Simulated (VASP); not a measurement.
# Ru: molecular dynamics with a thermostat, by thermostat

Ru, P6_3/mmc (no. 194), 180 atoms in the cell. PBE, molecular dynamics; PAW potentials Ru (PBE set).

| Thermostat | Mean temperature (K) | Standard error of the mean temperature (K) |
|---|---|---|
| none (NVE) | 352 | 0.0 |
| Langevin, friction 1/ps | 696 | 5.6 |
| CSVR, period 20 steps | 703 | 1.9 |
| velocity scaling every 10 steps | 700 | 0.1 |
| Nose-Hoover chain of 1, period 40 steps | 699 | 2.9 |
| Nose-Hoover chain of 4, period 10 steps, NRESPA 2, NS 3 | 699 | 1.1 |

Limits: the forces come from a machine-learned force field (ML_FF) trained on 36 atoms, 2x2x2 mesh in a run that isn't shown, not from a calculation at each step; rows 2, 3, 6: the nuclei move classically: heat capacities belong near 3 kB/atom at any temperature, so values far from it show a badly sampled run, and the expansion is too large well below the Debye temperature; row 5: the kinetic energy fluctuates 6.8 times as much as in the canonical ensemble, so this thermostat doesn't sample it here.

## Input of the first row

INCAR:
```
SYSTEM = Ru
  ML_LMLFF = .True.
  ML_MODE = run
  IBRION = 0
  ISYM = 0
  ML_OUTBLOCK = 10
  TEBEG = 700
  TEEND = 700
  MDALGO = 1
  ANDERSEN_PROB = 0.0
  ISIF = 2
  NSW = 20000
  POTIM = 4.0
  RANDOM_SEED = 949279 0 0
```

KPOINTS:
```
k-points
0
Gamma
  1 1 1
```

POSCAR:
```
Ru
1.0
   13.5290000000      0.0000000000      0.0000000000
    0.0000000000     14.0597492256      0.0000000000
    0.0000000000      0.0000000000     12.8457000000
Ru
180
Direct
    0.1000000000      0.0555555555      0.2500000000
    0.1000000000      0.0555555555      0.5833333333
    0.1000000000      0.0555555555      0.9166666667
    0.1000000000      0.3888888889      0.2500000000
    0.1000000000      0.3888888889      0.5833333333
    0.1000000000      0.3888888889      0.9166666667
    0.1000000000      0.7222222222      0.2500000000
    0.1000000000      0.7222222222      0.5833333333
    0.1000000000      0.7222222222      0.9166666667
    0.3000000000      0.0555555555      0.2500000000
    0.3000000000      0.0555555555      0.5833333333
    0.3000000000      0.0555555555      0.9166666667
    0.3000000000      0.3888888889      0.2500000000
    0.3000000000      0.3888888889      0.5833333333
    0.3000000000      0.3888888889      0.9166666667
    0.3000000000      0.7222222222      0.2500000000
    0.3000000000      0.7222222222      0.5833333333
    0.3000000000      0.7222222222      0.9166666667
    0.5000000000      0.0555555555      0.2500000000
    0.5000000000      0.0555555555      0.5833333333
    0.5000000000      0.0555555555      0.9166666667
    0.5000000000      0.3888888889      0.2500000000
    0.5000000000      0.3888888889      0.5833333333
    0.5000000000      0.3888888889      0.9166666667
    0.5000000000      0.7222222222      0.2500000000
    0.5000000000      0.7222222222      0.5833333333
    0.5000000000      0.7222222222      0.9166666667
    0.7000000000      0.0555555555      0.2500000000
    0.7000000000      0.0555555555      0.5833333333
    0.7000000000      0.0555555555      0.9166666667
    0.7000000000      0.3888888889      0.2500000000
    0.7000000000      0.3888888889      0.5833333333
    0.7000000000      0.3888888889      0.9166666667
    0.7000000000      0.7222222222      0.2500000000
    0.7000000000      0.7222222222      0.5833333333
    0.7000000000      0.7222222222      0.9166666667
    0.9000000000      0.0555555555      0.2500000000
    0.9000000000      0.0555555555      0.5833333333
    0.9000000000      0.0555555555      0.9166666667
    0.9000000000      0.3888888889      0.2500000000
    0.9000000000      0.3888888889      0.5833333333
    0.9000000000      0.3888888889      0.9166666667
    0.9000000000      0.7222222222      0.2500000000
    0.9000000000      0.7222222222      0.5833333333
    0.9000000000      0.7222222222      0.9166666667
    0.0000000000      0.2222222222      0.2500000000
    0.0000000000      0.2222222222      0.5833333333
    0.0000000000      0.2222222222      0.9166666667
    0.0000000000      0.5555555555      0.2500000000
    0.0000000000      0.5555555555      0.5833333333
    0.0000000000      0.5555555555      0.9166666667
    0.0000000000      0.8888888889      0.2500000000
    0.0000000000      0.8888888889      0.5833333333
    0.0000000000      0.8888888889      0.9166666667
    0.2000000000      0.2222222222      0.2500000000
    0.2000000000      0.2222222222      0.5833333333
    0.2000000000      0.2222222222      0.9166666667
    0.2000000000      0.5555555555      0.2500000000
    0.2000000000      0.5555555555      0.5833333333
    0.2000000000      0.5555555555      0.9166666667
    0.2000000000      0.8888888889      0.2500000000
    0.2000000000      0.8888888889      0.5833333333
    0.2000000000      0.8888888889      0.9166666667
    0.4000000000      0.2222222222      0.2500000000
    0.4000000000      0.2222222222      0.5833333333
    0.4000000000      0.2222222222      0.9166666667
    0.4000000000      0.5555555555      0.2500000000
    0.4000000000      0.5555555555      0.5833333333
    0.4000000000      0.5555555555      0.9166666667
[... 59 lines left out ...]
    0.8000000000      0.1111111111      0.7500000000
    0.8000000000      0.4444444445      0.0833333333
    0.8000000000      0.4444444445      0.4166666667
    0.8000000000      0.4444444445      0.7500000000
    0.8000000000      0.7777777778      0.0833333333
    0.8000000000      0.7777777778      0.4166666667
    0.8000000000      0.7777777778      0.7500000000
    0.1000000000      0.2777777778      0.0833333333
    0.1000000000      0.2777777778      0.4166666667
    0.1000000000      0.2777777778      0.7500000000
    0.1000000000      0.6111111111      0.0833333333
    0.1000000000      0.6111111111      0.4166666667
    0.1000000000      0.6111111111      0.7500000000
    0.1000000000      0.9444444444      0.0833333333
    0.1000000000      0.9444444444      0.4166666667
    0.1000000000      0.9444444444      0.7500000000
    0.3000000000      0.2777777778      0.0833333333
    0.3000000000      0.2777777778      0.4166666667
    0.3000000000      0.2777777778      0.7500000000
    0.3000000000      0.6111111111      0.0833333333
    0.3000000000      0.6111111111      0.4166666667
    0.3000000000      0.6111111111      0.7500000000
    0.3000000000      0.9444444444      0.0833333333
    0.3000000000      0.9444444444      0.4166666667
    0.3000000000      0.9444444444      0.7500000000
    0.5000000000      0.2777777778      0.0833333333
    0.5000000000      0.2777777778      0.4166666667
    0.5000000000      0.2777777778      0.7500000000
    0.5000000000      0.6111111111      0.0833333333
    0.5000000000      0.6111111111      0.4166666667
    0.5000000000      0.6111111111      0.7500000000
    0.5000000000      0.9444444444      0.0833333333
    0.5000000000      0.9444444444      0.4166666667
    0.5000000000      0.9444444444      0.7500000000
    0.7000000000      0.2777777778      0.0833333333
    0.7000000000      0.2777777778      0.4166666667
    0.7000000000      0.2777777778      0.7500000000
    0.7000000000      0.6111111111      0.0833333333
    0.7000000000      0.6111111111      0.4166666667
    0.7000000000      0.6111111111      0.7500000000
    0.7000000000      0.9444444444      0.0833333333
    0.7000000000      0.9444444444      0.4166666667
    0.7000000000      0.9444444444      0.7500000000
    0.9000000000      0.2777777778      0.0833333333
    0.9000000000      0.2777777778      0.4166666667
    0.9000000000      0.2777777778      0.7500000000
    0.9000000000      0.6111111111      0.0833333333
    0.9000000000      0.6111111111      0.4166666667
    0.9000000000      0.6111111111      0.7500000000
    0.9000000000      0.9444444444      0.0833333333
    0.9000000000      0.9444444444      0.4166666667
    0.9000000000      0.9444444444      0.7500000000
```

Commands:
```
cat potpaw_PBE.64/Ru/POTCAR > POTCAR
cp ../ML_FF ML_FF
mpirun -np 8 vasp_std > vasp.out
```

Changes of the last row against the first:
```
- MDALGO = 1
- ANDERSEN_PROB = 0.0
+ MDALGO = 4
+ NHC_NCHAINS = 4
+ NHC_PERIOD = 10
+ NHC_NRESPA = 2
+ NHC_NS = 3
```

VASP 6.6.1 took 219 s on 8 cores (Intel Xeon Platinum 8259CL @ 2.50GHz (Skylake/Cascade Lake)), a shared host.
